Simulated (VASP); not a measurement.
# GaN: NMR shieldings, part 4 of 5

Wanted: the shieldings and field gradients at the nuclei of GaN. The cell is of the zinc-blende type, one of the forms listed for this formula, which need not be the common one. The start is a computed cell from the Materials Project.

VASP 6.6.1, plane waves and PAW; the level of theory is named at each step.

So far. Step 2 (Ground state): The cell has a gap of 1.72 eV on this mesh and a pressure of +5.0 GPa, which holds the misfit of the given cell and coordinates with this functional, and any error of cutoff, mesh and data sets. Spin-orbit coupling is left out, which can shift or reorder these edges. Step 4 (Another functional): Against the first shielding run the largest change is -37.1 ppm, on Ga1.

### Step 5. Cell stretched

This step: chemical shifts by linear response (GIPAW), PBE; plane waves and PAW (Ga_d, N) (VASP 6.6.1).

A changed volume shows how shieldings follow the bond lengths.

Input file INCAR:

```
SYSTEM = GaN
PREC = Accurate
ENCUT = 560
EDIFF = 1E-09
NELM = 100
ISMEAR = 0
SIGMA = 0.01
LREAL = .FALSE.
ALGO = Normal
GGA = PE
NBANDS = 15
LWAVE = .FALSE.
LCHARG = .FALSE.
KPAR = 2
LCHIMAG = .TRUE.
LEFG = .TRUE.
DQ = 0.001
ICHIBARE = 1
LNMR_SYM_RED = .TRUE.
```

Input file POSCAR:

```
GaN
1.0
    0.0000000000      2.2831553320      2.2831553320
    2.2831553320      0.0000000000      2.2831553320
    2.2831553320      2.2831553320      0.0000000000
Ga N
1 1
Direct
    0.0000000000      0.0000000000      0.0000000000
    0.2500000000      0.2500000000      0.2500000000
```

Input file KPOINTS:

```
Automatic mesh
0
Gamma
16 16 16
0 0 0
```

The projector-augmented-wave data sets are Ga_d and N (PBE family, release 64).

Started as:

```console
$ mpirun -np 2 vasp_std
```

What it wrote:

```text
[... set-up lines as in an earlier step ...]
 entering main loop
       N       E                     dE             d eps       ncg     rms          rms(c)
DAV:   1     0.874175369886E+02    0.87418E+02   -0.99112E+03  4834   0.220E+03
DAV:   2    -0.735341718755E+01   -0.94771E+02   -0.88647E+02  4973   0.350E+02
DAV:   3    -0.140035477945E+02   -0.66501E+01   -0.66187E+01  4889   0.795E+01
DAV:   4    -0.140913526150E+02   -0.87805E-01   -0.87784E-01  5620   0.994E+00
DAV:   5    -0.140925126294E+02   -0.11600E-02   -0.11600E-02  5094   0.102E+00    0.758E+00
DAV:   6    -0.121513836524E+02    0.19411E+01   -0.52361E+00  6554   0.413E+01    0.268E+00
DAV:   7    -0.121566518467E+02   -0.52682E-02   -0.31134E-01  4826   0.721E+00    0.174E+00
DAV:   8    -0.121532314144E+02    0.34204E-02   -0.68350E-02  4847   0.350E+00    0.848E-01
DAV:   9    -0.121484221961E+02    0.48092E-02   -0.15872E-02  6638   0.284E+00    0.221E-01
DAV:  10    -0.121488188309E+02   -0.39663E-03   -0.15029E-03  4897   0.541E-01    0.118E-01
DAV:  11    -0.121487415066E+02    0.77324E-04   -0.25744E-04  6392   0.277E-01    0.634E-03
DAV:  12    -0.121487473970E+02   -0.58903E-05   -0.27624E-05  4990   0.575E-02    0.630E-03
DAV:  13    -0.121487472971E+02    0.99879E-07   -0.98919E-07  5659   0.100E-02    0.158E-03
DAV:  14    -0.121487472426E+02    0.54477E-07   -0.50513E-08  5627   0.238E-03    0.731E-04
DAV:  15    -0.121487472457E+02   -0.31446E-08   -0.32265E-09  5328   0.522E-04    0.318E-04
DAV:  16    -0.121487472533E+02   -0.75784E-08   -0.85025E-11  3344   0.230E-04    0.493E-05
DAV:  17    -0.121487472552E+02   -0.18731E-08   -0.51250E-11  2910   0.836E-05    0.147E-05
DAV:  18    -0.121487472551E+02    0.79126E-10   -0.13169E-11  2770   0.360E-05
ion   1
     0.0000000    -0.0000000     0.0000000    -0.0000000    -0.0000000     0.0000000
     0.0000481    -0.0000000     0.0000000    -0.0000000    -0.0000000     0.0000000
     0.0000628    -0.0000000     0.0000000    -0.0000000    -0.0000000     0.0000000
     0.0000820    -0.0000000     0.0000000    -0.0000000    -0.0000000     0.0000000
     0.0001070    -0.0000000     0.0000000    -0.0000000    -0.0000000     0.0000000

     0.0000000     0.0000000    -0.0000000    -0.0000000    -0.0000000     0.0000000
     0.0000481     0.0000000    -0.0000000    -0.0000000    -0.0000000     0.0000000
     0.0000628     0.0000000    -0.0000000    -0.0000000    -0.0000000     0.0000000
     0.0000820     0.0000000    -0.0000000    -0.0000000    -0.0000000     0.0000000
     0.0001070     0.0000000    -0.0000000    -0.0000000    -0.0000000     0.0000000

ion   2
     0.0000000    -0.0000000    -0.0000000    -0.0000000    -0.0000000     0.0000000
     0.0000281    -0.0000000    -0.0000000    -0.0000000    -0.0000000     0.0000000
     0.0000381    -0.0000000    -0.0000000    -0.0000000    -0.0000000     0.0000000
     0.0000517    -0.0000000    -0.0000000    -0.0000000    -0.0000000     0.0000000
     0.0000701    -0.0000000    -0.0000000    -0.0000000    -0.0000000     0.0000000

     0.0000000    -0.0000000    -0.0000000    -0.0000000    -0.0000000     0.0000000
     0.0000281    -0.0000000    -0.0000000    -0.0000000    -0.0000000     0.0000000
     0.0000381    -0.0000000    -0.0000000    -0.0000000    -0.0000000     0.0000000
     0.0000517    -0.0000000    -0.0000000    -0.0000000    -0.0000000     0.0000000
     0.0000701    -0.0000000    -0.0000000    -0.0000000    -0.0000000     0.0000000

   1 F= -.12148747E+02 E0= -.12148747E+02  d E =-.131947E-64
DAV:   1    -0.902819913369E+02   -0.90282E+02    0.00000E+00     0   0.000E+00
DAV:   2    -0.902819913369E+02    0.00000E+00    0.00000E+00     0   0.000E+00
BDIR= 1  IDIR= 2  IQ= -1
DAV:   1    -0.180559145290E+03   -0.18056E+03   -0.13855E-02  6068   0.980E-01
DAV:   2    -0.180559201454E+03   -0.56164E-04   -0.56164E-04  4399   0.216E-01
DAV:   3    -0.180559202394E+03   -0.94051E-06   -0.94049E-06  7032   0.254E-02
DAV:   4    -0.180559202396E+03   -0.15311E-08   -0.15580E-08  4854   0.989E-04
DAV:   5    -0.180559202396E+03   -0.31662E-10   -0.17184E-10  5048   0.108E-04
       N       E                     dE             d eps       ncg     rms
RMM:   1    -0.288205271951E+02   -0.28821E+02   -0.20351E+02  5288   0.182E+02
RMM:   2    -0.372915333605E+02   -0.84710E+01   -0.32870E+01  8992   0.304E+01
RMM:   3    -0.387124306954E+02   -0.14209E+01   -0.69270E+00  9226   0.875E+00
RMM:   4    -0.388555597486E+02   -0.14313E+00   -0.39335E-01  9176   0.201E+00
RMM:   5    -0.388692470694E+02   -0.13687E-01   -0.55277E-02  9387   0.669E-01
RMM:   6    -0.388710184404E+02   -0.17714E-02   -0.48045E-03  9271   0.182E-01
RMM:   7    -0.388711931762E+02   -0.17474E-03   -0.76408E-04  9419   0.599E-02
RMM:   8    -0.388712135353E+02   -0.20359E-04   -0.45750E-05  9294   0.175E-02
RMM:   9    -0.388712156131E+02   -0.20778E-05   -0.88498E-06  9345   0.593E-03
RMM:  10    -0.388712158783E+02   -0.26519E-06   -0.61254E-07  8937   0.194E-03
RMM:  11    -0.388712159081E+02   -0.29816E-07   -0.12337E-07  8238   0.678E-04
RMM:  12    -0.388712159123E+02   -0.42264E-08   -0.85548E-09  7254   0.251E-04
RMM:  13    -0.388712159128E+02   -0.47735E-09   -0.19475E-09  6457   0.107E-04
BDIR= 1  IDIR= 2  IQ=  0
DAV:   1    -0.180563996010E+03   -0.18056E+03   -0.32794E-12  2602   0.217E-05
DAV:   2    -0.180563996010E+03    0.20464E-11   -0.13542E-12  2630   0.978E-06
       N       E                     dE             d eps       ncg     rms
RMM:   1    -0.288261252888E+02   -0.28826E+02   -0.20349E+02  5291   0.182E+02
RMM:   2    -0.373210985797E+02   -0.84950E+01   -0.33007E+01  8899   0.304E+01
RMM:   3    -0.387458519701E+02   -0.14248E+01   -0.69280E+00  9197   0.874E+00
RMM:   4    -0.388900494043E+02   -0.14420E+00   -0.39635E-01  9178   0.201E+00
RMM:   5    -0.389037321191E+02   -0.13683E-01   -0.55114E-02  9299   0.664E-01
RMM:   6    -0.389055066052E+02   -0.17745E-02   -0.48691E-03  9193   0.181E-01
RMM:   7    -0.389056789434E+02   -0.17234E-03   -0.71015E-04  9305   0.593E-02
RMM:   8    -0.389056994922E+02   -0.20549E-04   -0.46638E-05  9040   0.174E-02
RMM:   9    -0.389057016728E+02   -0.21805E-05   -0.97385E-06  8955   0.595E-03
RMM:  10    -0.389057019618E+02   -0.28903E-06   -0.61194E-07  8537   0.195E-03
RMM:  11    -0.389057019915E+02   -0.29682E-07   -0.12221E-07  7928   0.674E-04
RMM:  12    -0.389057019956E+02   -0.41437E-08   -0.84250E-09  7069   0.250E-04
RMM:  13    -0.389057019961E+02   -0.47235E-09   -0.19393E-09  6330   0.107E-04
BDIR= 1  IDIR= 2  IQ=  1
DAV:   1    -0.180568984040E+03   -0.18057E+03   -0.13847E-02  6076   0.980E-01
DAV:   2    -0.180569040327E+03   -0.56287E-04   -0.56287E-04  4406   0.216E-01
[...]
BDIR= 3  IDIR= 1  IQ=  0
DAV:   1    -0.180563996010E+03   -0.18056E+03   -0.33045E-12  2602   0.217E-05
DAV:   2    -0.180563996010E+03    0.13785E-10   -0.12155E-12  2630   0.978E-06
       N       E                     dE             d eps       ncg     rms
RMM:   1    -0.309593387208E+02   -0.30959E+02   -0.26816E+02  5565   0.196E+02
RMM:   2    -0.455944732225E+02   -0.14635E+02   -0.68900E+01  9119   0.341E+01
RMM:   3    -0.481494813002E+02   -0.25550E+01   -0.10223E+01  9192   0.956E+00
RMM:   4    -0.483539762735E+02   -0.20449E+00   -0.58430E-01  9212   0.248E+00
RMM:   5    -0.483752798950E+02   -0.21304E-01   -0.81533E-02  9299   0.785E-01
RMM:   6    -0.483778891964E+02   -0.26093E-02   -0.68869E-03  9254   0.227E-01
RMM:   7    -0.483781936385E+02   -0.30444E-03   -0.10238E-03  9351   0.728E-02
RMM:   8    -0.483782315822E+02   -0.37944E-04   -0.10004E-04  9277   0.234E-02
RMM:   9    -0.483782365950E+02   -0.50127E-05   -0.23361E-05  9227   0.805E-03
RMM:  10    -0.483782371318E+02   -0.53681E-06   -0.10376E-06  8981   0.262E-03
RMM:  11    -0.483782371800E+02   -0.48184E-07   -0.19757E-07  8353   0.931E-04
RMM:  12    -0.483782371852E+02   -0.52523E-08   -0.93480E-09  7678   0.329E-04
RMM:  13    -0.483782371858E+02   -0.52719E-09   -0.21159E-09  6835   0.135E-04
BDIR= 3  IDIR= 1  IQ=  1
DAV:   1    -0.180579656443E+03   -0.18058E+03   -0.13322E-02  6254   0.982E-01
DAV:   2    -0.180579708583E+03   -0.52140E-04   -0.52140E-04  4630   0.210E-01
DAV:   3    -0.180579709275E+03   -0.69204E-06   -0.69202E-06  6934   0.224E-02
DAV:   4    -0.180579709277E+03   -0.18466E-08   -0.18429E-08  4875   0.112E-03
DAV:   5    -0.180579709277E+03   -0.16200E-11   -0.25253E-10  5025   0.135E-04
       N       E                     dE             d eps       ncg     rms
RMM:   1    -0.309656127033E+02   -0.30966E+02   -0.26806E+02  5567   0.196E+02
RMM:   2    -0.456019699463E+02   -0.14636E+02   -0.68896E+01  9144   0.341E+01
RMM:   3    -0.481539867222E+02   -0.25520E+01   -0.10209E+01  9226   0.957E+00
RMM:   4    -0.483576652819E+02   -0.20368E+00   -0.58124E-01  9241   0.249E+00
RMM:   5    -0.483789904978E+02   -0.21325E-01   -0.81941E-02  9346   0.786E-01
RMM:   6    -0.483816113205E+02   -0.26208E-02   -0.68872E-03  9294   0.227E-01
RMM:   7    -0.483819152528E+02   -0.30393E-03   -0.10316E-03  9397   0.728E-02
RMM:   8    -0.483819528181E+02   -0.37565E-04   -0.98975E-05  9345   0.234E-02
RMM:   9    -0.483819578518E+02   -0.50337E-05   -0.22771E-05  9356   0.802E-03
RMM:  10    -0.483819583551E+02   -0.50330E-06   -0.10853E-06  9160   0.265E-03
RMM:  11    -0.483819584121E+02   -0.56996E-07   -0.24792E-07  8548   0.955E-04
RMM:  12    -0.483819584191E+02   -0.70695E-08   -0.15040E-08  7844   0.335E-04
RMM:  13    -0.483819584198E+02   -0.70609E-09   -0.19655E-09  6954   0.135E-04
BDIR= 3  IDIR= 2  IQ= -1
DAV:   1    -0.180559145290E+03   -0.18056E+03   -0.13855E-02  6068   0.980E-01
DAV:   2    -0.180559201454E+03   -0.56164E-04   -0.56164E-04  4399   0.216E-01
DAV:   3    -0.180559202394E+03   -0.94052E-06   -0.94049E-06  7032   0.254E-02
DAV:   4    -0.180559202396E+03   -0.15332E-08   -0.15580E-08  4854   0.989E-04
DAV:   5    -0.180559202396E+03   -0.26290E-10   -0.17214E-10  5048   0.108E-04
       N       E                     dE             d eps       ncg     rms
RMM:   1    -0.305787345973E+02   -0.30579E+02   -0.25333E+02  5131   0.199E+02
RMM:   2    -0.449213616388E+02   -0.14343E+02   -0.66700E+01  9110   0.341E+01
RMM:   3    -0.471431583384E+02   -0.22218E+01   -0.89647E+00  9202   0.949E+00
RMM:   4    -0.473442362951E+02   -0.20108E+00   -0.56997E-01  9208   0.246E+00
RMM:   5    -0.473654038818E+02   -0.21168E-01   -0.75831E-02  9337   0.777E-01
RMM:   6    -0.473677280894E+02   -0.23242E-02   -0.66244E-03  9257   0.222E-01
RMM:   7    -0.473679982470E+02   -0.27016E-03   -0.87714E-04  9381   0.708E-02
RMM:   8    -0.473680300765E+02   -0.31829E-04   -0.89633E-05  9324   0.221E-02
RMM:   9    -0.473680342788E+02   -0.42023E-05   -0.15799E-05  9317   0.751E-03
RMM:  10    -0.473680347240E+02   -0.44520E-06   -0.11165E-06  9120   0.255E-03
RMM:  11    -0.473680347807E+02   -0.56717E-07   -0.21826E-07  8553   0.929E-04
RMM:  12    -0.473680347876E+02   -0.68824E-08   -0.17394E-08  7853   0.340E-04
RMM:  13    -0.473680347885E+02   -0.90066E-09   -0.25477E-09  7044   0.138E-04
BDIR= 3  IDIR= 2  IQ=  0
DAV:   1    -0.180563996010E+03   -0.18056E+03   -0.33782E-12  2602   0.217E-05
DAV:   2    -0.180563996010E+03    0.23960E-10   -0.12785E-12  2630   0.978E-06
       N       E                     dE             d eps       ncg     rms
RMM:   1    -0.305562735937E+02   -0.30556E+02   -0.25345E+02  5128   0.199E+02
RMM:   2    -0.448394792666E+02   -0.14283E+02   -0.66294E+01  9076   0.341E+01
RMM:   3    -0.470520339847E+02   -0.22126E+01   -0.90209E+00  9168   0.950E+00
RMM:   4    -0.472565645740E+02   -0.20453E+00   -0.57293E-01  9192   0.246E+00
RMM:   5    -0.472778089840E+02   -0.21244E-01   -0.75405E-02  9282   0.774E-01
RMM:   6    -0.472801166887E+02   -0.23077E-02   -0.66270E-03  9216   0.222E-01
RMM:   7    -0.472803878951E+02   -0.27121E-03   -0.86319E-04  9314   0.702E-02
RMM:   8    -0.472804200021E+02   -0.32107E-04   -0.89815E-05  9215   0.219E-02
RMM:   9    -0.472804241341E+02   -0.41320E-05   -0.15583E-05  9159   0.745E-03
RMM:  10    -0.472804245790E+02   -0.44487E-06   -0.10944E-06  8914   0.253E-03
RMM:  11    -0.472804246305E+02   -0.51489E-07   -0.19529E-07  8352   0.919E-04
RMM:  12    -0.472804246361E+02   -0.56574E-08   -0.11784E-08  7673   0.334E-04
RMM:  13    -0.472804246369E+02   -0.73048E-09   -0.27546E-09  6897   0.139E-04
BDIR= 3  IDIR= 2  IQ=  1
DAV:   1    -0.180568984040E+03   -0.18057E+03   -0.13847E-02  6076   0.980E-01
DAV:   2    -0.180569040327E+03   -0.56287E-04   -0.56287E-04  4406   0.216E-01
DAV:   3    -0.180569041247E+03   -0.91984E-06   -0.91985E-06  7043   0.252E-02
DAV:   4    -0.180569041248E+03   -0.14649E-08   -0.14749E-08  4903   0.958E-04
DAV:   5    -0.180569041248E+03   -0.27342E-10   -0.16175E-10  5015   0.101E-04
       N       E                     dE             d eps       ncg     rms
RMM:   1    -0.305346026346E+02   -0.30535E+02   -0.25358E+02  5128   0.199E+02
RMM:   2    -0.447660313046E+02   -0.14231E+02   -0.65975E+01  9112   0.340E+01
RMM:   3    -0.469649301637E+02   -0.21989E+01   -0.89673E+00  9202   0.949E+00
RMM:   4    -0.471687609663E+02   -0.20383E+00   -0.57629E-01  9214   0.246E+00
RMM:   5    -0.471895521181E+02   -0.20791E-01   -0.72054E-02  9336   0.771E-01
RMM:   6    -0.471918432571E+02   -0.22911E-02   -0.69007E-03  9267   0.222E-01
RMM:   7    -0.471921066667E+02   -0.26341E-03   -0.80286E-04  9380   0.695E-02
RMM:   8    -0.471921363180E+02   -0.29651E-04   -0.86026E-05  9326   0.217E-02
RMM:   9    -0.471921401472E+02   -0.38292E-05   -0.14393E-05  9308   0.735E-03
RMM:  10    -0.471921405836E+02   -0.43639E-06   -0.11447E-06  9123   0.253E-03
RMM:  11    -0.471921406375E+02   -0.53965E-07   -0.20395E-07  8542   0.918E-04
RMM:  12    -0.471921406434E+02   -0.58731E-08   -0.12815E-08  7858   0.334E-04
RMM:  13    -0.471921406441E+02   -0.65371E-09   -0.23844E-09  7039   0.136E-04
       N       E                     dE             d eps       ncg     rms
RLQ:   1    -0.251281162998E+01   -0.25128E+01   -0.54279E+01  6234   0.834E+01
RLQ:   2    -0.256555664379E+01   -0.52745E-01   -0.26695E-01  8511   0.307E+00
RLQ:   3    -0.257590167709E+01   -0.10345E-01   -0.30729E-02  8531   0.744E-01
RLQ:   4    -0.257697786023E+01   -0.10762E-02   -0.35372E-03  8553   0.225E-01
RLQ:   5    -0.257709679130E+01   -0.11893E-03   -0.35125E-04  8607   0.751E-02
RLQ:   6    -0.257711063563E+01   -0.13844E-04   -0.63259E-05  8612   0.272E-02
RLQ:   7    -0.257711234921E+01   -0.17136E-05   -0.38654E-06  8542   0.934E-03
RLQ:   8    -0.257711248789E+01   -0.13868E-06   -0.62996E-07  8013   0.349E-03
RLQ:   9    -0.257711250755E+01   -0.19656E-07   -0.58866E-08  7130   0.125E-03
RLQ:  10    -0.257711250977E+01   -0.22225E-08   -0.10713E-08  6462   0.495E-04
RLQ:  11    -0.257711251017E+01   -0.39790E-09   -0.13270E-09  5637   0.202E-04
```

Wall time 27 min (2 MPI ranks of AMD EPYC 7R43, shared host); peak memory 0.83 GiB.

Parts of OUTCAR (step 5):

```text
   ENCUT  =  560.0 eV  41.16 Ry    6.42 a.u.   6.23  6.23  6.23*2*pi/ulx,y,z

   NELECT =      18.0000    total number of electrons

  Total       -0.2865476     -0.2865476     -0.2865476      0.0000000      0.0000000      0.0000000
  in kB      -19.2872772    -19.2872772    -19.2872772      0.0000000      0.0000000      0.0000000
  external PRESSURE =     -19.2872772 kB  Pullay stress =       0.0000000 kB

 POSITION                                       TOTAL-FORCE (eV/Angst)
 -----------------------------------------------------------------------------------
      0.00000      0.00000      0.00000        -0.000000     -0.000000     -0.000000
      1.14158      1.14158      1.14158         0.000000      0.000000      0.000000
 -----------------------------------------------------------------------------------
    total drift:                                0.000001      0.000001      0.000001

 Electric field gradients after diagonalization (V/A^2)
 (convention: |V_zz| > |V_xx| > |V_yy|)
----------------------------------------------------------------------
 ion       V_xx      V_yy      V_zz     asymmetry (V_yy - V_xx)/ V_zz
----------------------------------------------------------------------
   1       0.001     0.001    -0.003       0.000
   2      -0.000    -0.000     0.001       0.000
----------------------------------------------------------------------

  ORBITAL MAGNETIC SUSCEPTIBILITY, excluding core contribution
 -------------------------------------------------------------
  Approximate magnetic susceptibility, pGv (10^-6 cm^3/mole)
     1        -17.884863          0.000000          0.000000
     2          0.000000        -17.884863         -0.000000
     3          0.000000          0.000000        -17.884863
 -------------------------------------------------------------
  Approximate magnetic susceptibility, vGv (10^-6 cm^3/mole)
     1        -16.897362          0.000000          0.000000
     2          0.000000        -16.897362          0.000000
     3          0.000000          0.000000        -16.897362

  BDIR labels direction of applied magnetic field (i.e. B0)
  For BDIR==1, B0 along x-axis, etc.
  Induced field listed along cartesian directions for each BDIR
 ------------------------------------------------------------------------------------------
                 EXCLUDING G=0 CONTRIBUTION              INCLUDING G=0 CONTRIBUTION
 ------------------------------------------------------------------------------------------
  ion  BDIR            X           Y           Z                X           Y           Z
          (   iso_shield        span        skew ) (   iso_shield        span        skew )
 ------------------------------------------------------------------------------------------
    1     1    1372.0502     -0.0000      0.0000        1384.7051     -0.0000      0.0000
          2      -0.0000   1372.0502      0.0000          -0.0000   1384.7051      0.0000
          3      -0.0000     -0.0000   1372.0502          -0.0000     -0.0000   1384.7051
          (    1372.0502      0.0000      0.0000 ) (    1384.7051      0.0000      0.0000 )

    2     1      92.3628      0.0000     -0.0000         105.0177      0.0000     -0.0000
          2       0.0000     92.3628     -0.0000           0.0000    105.0177     -0.0000
          3       0.0000      0.0000     92.3628           0.0000      0.0000    105.0177
          (      92.3628      0.0000      0.0000 ) (     105.0177      0.0000      0.0000 )
 ------------------------------------------------------------------------------------------

[... 5 parts as in an earlier step ...]

[... 6 further parts left out ...]
```

Numbers from this step:

| Property | Result |
| --- | --- |
| free energy (TOTEN) | -12.15 eV |
| Fermi energy | 4.980 eV |
| pressure | -1.929 GPa |
| gap on the k-mesh | 1.470 eV |
| least direct gap on the k-mesh | 1.470 eV |

Valence and core; the G = 0 term is that of a spherical sample. NMR shielding, by row:

```csv
atom,isotropic shielding (ppm),span (ppm),skew,isotropic shielding without the G = 0 term (ppm)
Ga1,1385,0,-,1372
N2,105,0,-,92.36
```

(Continued in part 5 of 5.)

[Lines on the potential files, build, host, timing and source positions are cut from VASP's logs without a mark.]

[Logs are printed without paths, hosts, clocks, repeated set-up lines and the standing remarks that a program may print on its own settings, such as how far it seeks lower states.]

[Hosts, paths, dates, database ids (printed as entryN), source tags and the programs' standing remarks are cut or masked in the printed files.]
